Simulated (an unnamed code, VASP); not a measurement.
Ni: VASP beside the unnamed code

```
CELL_PARAMETERS angstrom
0.00000 2.29622 2.29622
2.29622 0.00000 2.29622
2.29622 2.29622 0.00000
ATOMIC_POSITIONS crystal
Ni 0.50000 0.50000 0.50000
Ni 0.75000 0.75000 0.75000
```

Alike in both runs: task relaxation of cell and atoms; functional PBE; k mesh 6 × 6 × 6; occupations gaussian, width 0.1 eV; collinear spin.

|  | VASP | unnamed code |
| --- | --- | --- |
| version | VASP 6.6.1 | unnamed code |
| potentials or method | VASP PAW PBE potentials, release 64 (Ni) | scalar-relativistic, plane waves, PAW |
| plane-wave cutoff (eV) | 600 | 420 |
| valence electrons in the cell | 20 | 36 |

The unnamed code gave:

- gap on the k mesh at the Fermi level, each at its own relaxed structure (eV): none
- net moment per atom (μB): 0.82
- size of the moment on the site where the two differ most (μB): 0.85
- relaxed volume (Å³/atom): 16.60
- relaxed cell length with the largest relative difference (Å): 3.608
- energy change over the relaxation (meV/atom): -635

What did VASP give for the same quantities?

gap on the k mesh at the Fermi level, each at its own relaxed structure (eV): none; net moment per atom (μB): 0.79; size of the moment on the site where the two differ most (μB): 0.80; relaxed volume (Å³/atom): 16.65; relaxed cell length with the largest relative difference (Å): 3.611; energy change over the relaxation (meV/atom): -586.

Site moments also hang on the region over which each program counts them. A gap of «none» marks a metal or a gap that the smearing closes. The two sets of potentials don't hold the same shells in valence.

Caveats: the k mesh is coarse (spacing up to 0.39 Å⁻¹), so the values aren't converged; the volume moved by over 15 % (VASP).
